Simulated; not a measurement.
Level of theory: DFT PBE, scalar-relativistic, plane waves, PAW. Settings: cutoff 420 eV, Γ-centred meshes spaced at most about 0.3 Å⁻¹, and about 0.25 Å⁻¹ or finer for metals (2π included), Gaussian smearing. No spin polarisation in the final relaxations.

All energies are static (0 K, no zero-point motion).

Compare these two cells of Ta3SiC2, each relaxed at this level.

1.

Space group P4/mmm (No. 123). a = 2.825 Å, b = 2.825 Å, c = 9.431 Å, α = 90.00°, β = 90.00°, γ = 90.00°
```
atom  site  symmetry       x       y       z
  Ta    2h       4mm  0.5000  0.5000  0.2148
  Ta    1d     4/mmm  0.5000  0.5000  0.5000
  Si    1a     4/mmm  0.0000  0.0000  0.0000
   C    2g       4mm  0.0000  0.0000  0.3450
```

2.

Space group P4/mmm (No. 123). a = 2.834 Å, b = 2.834 Å, c = 10.408 Å, α = 90.00°, β = 90.00°, γ = 90.00°
```
atom  site  symmetry       x       y       z
  Ta    2g       4mm  0.0000  0.0000  0.7558
  Ta    1b     4/mmm  0.0000  0.0000  0.5000
  Si    1a     4/mmm  0.0000  0.0000  0.0000
   C    2h       4mm  0.5000  0.5000  0.3530
```

Task: Which form is favoured at zero pressure, and by what margin per atom?

Result: Cell 1 is lower, by 265 meV/atom. Cell 1 has space group P4/mmm (No. 123), 12.5 Å³/atom and no gap on its mesh; cell 2 has space group P4/mmm (No. 123), 13.9 Å³/atom and no gap. Counting C or Si atoms around Ta (for each partner element, those within 1.25 times its shortest distance or 1.15 times the sum of covalent radii, where it is the nearest in units of that sum or under 1.3; a slash parts the counts of unlike sites), cell 1 has Ta 8 and cell 2 has Ta 5/8. The denser one is the lower, and pressure would at first widen the difference. Even the lower one lies +0.17 eV/atom against the reference forms of the elements (uncorrected), so neither is stable at this level. In cell 1, around Ta on a site of symmetry 4mm lie 4 C at 2.34 Å, 5 Ta at 2.69–2.82 Å and 4 Si at 2.84 Å; Si is surrounded by 4 Si at 2.82 Å, 8 Ta at 2.84 Å and 2 C at 3.25 Å; C is surrounded by 8 Ta at 2.34–2.47 Å, 5 C at 2.82–2.92 Å and 1 Si at 3.25 Å; 1 more site not described. In cell 2, around Ta on a site of symmetry 4mm lie 4 C at 2.30 Å, 1 Si at 2.54 Å, 1 Ta at 2.66 Å and 4 Ta at 2.83 Å; Si has 2 Ta at 2.54 Å and 4 Si at 2.83 Å; C has 4 Ta at 2.30 Å and 4 Ta at 2.52 Å; 1 more site not described. Both come from invented guesses. A third cell relaxed alike, in P-3m1, lies 0.61 eV/atom below the lower of the two.

These runs have no spin–orbit coupling, which can matter for Ta. A magnetic state wasn't ruled out in cells without spin, among them P4/mmm at 12.5 Å³/atom, P4/mmm at 13.9 Å³/atom. Cells relaxed within their symmetry can be saddle points.

Cost: 3 of the runs behind this (PBE cell relaxation; inputs of 6 atoms) needed 49 to 77 s of wall time each, on one thread of Arm Neoverse V2. Launch command: `dft run input.yaml --threads 1 --pin off --max-ram 2560MiB --backend cpu --events-out ev --progress --plain --runs-dir out`. The hosts were shared, so the times are rough. The program was a development build.
